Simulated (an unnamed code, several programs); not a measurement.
KI in the zincblende structure, relaxed with r2SCAN in the unnamed code (plane waves, PAW): the symmetry is F-43m (No. 216, cubic); a = 7.932 Å in the conventional setting, 62.38 Å³ an atom. Around K lie 4 I at 3.43 Å; around I lie 4 K at 3.43 Å. The cell was then scaled with its shape and fractional coordinates held. The calculation is spin-unpolarised, and the structure need not be a phase that has been made.

```csv
V (Å³/atom),E (meV/atom)
58.634,6.23
62.377,0.00
64.248,1.24
66.119,4.76
```

(1) Pass a cubic E = c₀ + c₁u + c₂u² + c₃u³, with u = V − 62.845 Å³, through these points.

(2) Where is the minimum, and what bulk modulus follows?

(3) Predict the energy and the pressure at the withheld volume, 60.506 Å³.

## Answers

(1) c₀ = 0.07, c₁ = +0.330, c₂ = 0.376, c₃ = -0.0119 (meV and Å³).

(2) dE/du = 0 at u = -0.430, so V₀ = 62.41 Å³. B = V₀ d²E/dV² = 62.41 × (2c₂ + 6c₃u) = 62.41 × 0.782 = 49 meV/Å³, and 1 meV/Å³ is 0.16022 GPa: 8 GPa. A third-order Birch-Murnaghan fit to all five points gives 62.41 Å³ and 8 GPa.

(3) With u = -2.339: E ≈ 1.51 meV and P = −dE/dV ≈ +0.26 GPa. The run gives 1.50 meV and, from its stress, +0.26 GPa.

Timing: 5 of the runs behind this (r2SCAN single point; inputs of 2 atoms) took 3.6 to 4 s of wall time each (median 3.8 s), on 2 threads of Arm Neoverse V2. Launch command: `dft run input.yaml --threads 2 --pin off --max-ram 2764MiB --backend cpu --events-out ev --progress --plain --runs-dir out`. The hosts were shared, and the unnamed code was a development build.
